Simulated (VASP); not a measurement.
TePd:

```
Pd Te
1.0
     4.03477    0.00000    0.00000
    -2.01739    3.49422    0.00000
     0.00000    0.00000    3.93774
Pd Te
1 1
Direct
  0.00000 0.00000 0.00000
  0.66667 0.33333 0.50000
```

Measurements of this composition are mostly on another form, of space group No. 194.

```yaml
Program: VASP 6.6.1
Task: relaxation of cell and atoms
Functional: r2SCAN
Dispersion: D4
Potentials_or_basis: VASP PAW PBE potentials, release 64 (Pd, Te)
Cutoff: 600 eV
k_mesh: 8 × 8 × 7
Occupations: gaussian, width 0.05 eV
Spin: no spin polarisation
```

At the start: pressure -13.1 GPa; volume 27.76 Å³/atom.

Problem. How do energy, volume and symmetry change on relaxing?

Solution. Over 17 steps the energy falls by 339.6 meV/atom and the volume is 22.35 Å³/atom (-19.5 %); space group P-6m2 (No. 187, to 0.05 Å).

The path:
```csv
step,energy change (eV),largest force (eV/Å),pressure (GPa),volume (Å³)
1,0.0000,0.0000,-13.10,55.52
2,-0.4127,0.0000,15.48,39.18
3,-0.6060,0.0000,-0.46,44.04
4,-0.6069,0.0000,0.16,43.77
5,-0.6067,0.0000,0.68,43.55
6,-0.6205,0.0000,0.74,43.65
7,-0.6381,0.0000,0.91,43.80
8,-0.6717,0.0000,1.46,43.91
9,-0.4096,0.0000,8.29,43.33
10,-0.6738,0.0000,1.63,43.90
11,-0.6745,0.0000,1.91,43.89
12,-0.6681,0.0000,-2.51,46.05
13,-0.6792,0.0000,0.04,44.72
14,-0.6792,0.0000,0.06,44.71
15,-0.6792,0.0000,0.05,44.71
16,-0.6792,0.0000,0.05,44.71
17,-0.6792,0.0000,0.00,44.71
```

Final structure:
```
Pd Te
1.0
     4.05279    0.00000    0.00000
    -2.02640    3.50982    0.00000
     0.00000    0.00000    3.14284
Pd Te
1 1
Direct
  0.00000 0.00000 0.00000
  0.66667 0.33333 0.50000
```

Caveat: the volume moved by over 15 % at a fixed basis, so the end points are rough; the PAW data sets were made with another functional, which shifts forces and pressure a little; pairwise dispersion overbinds metals, which lowers pressure and volume.

The r2SCAN+D4 cell relaxation behind this (2 atoms in its input) took 17 min (wall time) on one MPI rank of Intel Xeon Platinum 8259CL (Skylake/Cascade Lake). Command: `mpirun -np 1 vasp_std > vasp.out`. The host was shared with other jobs.
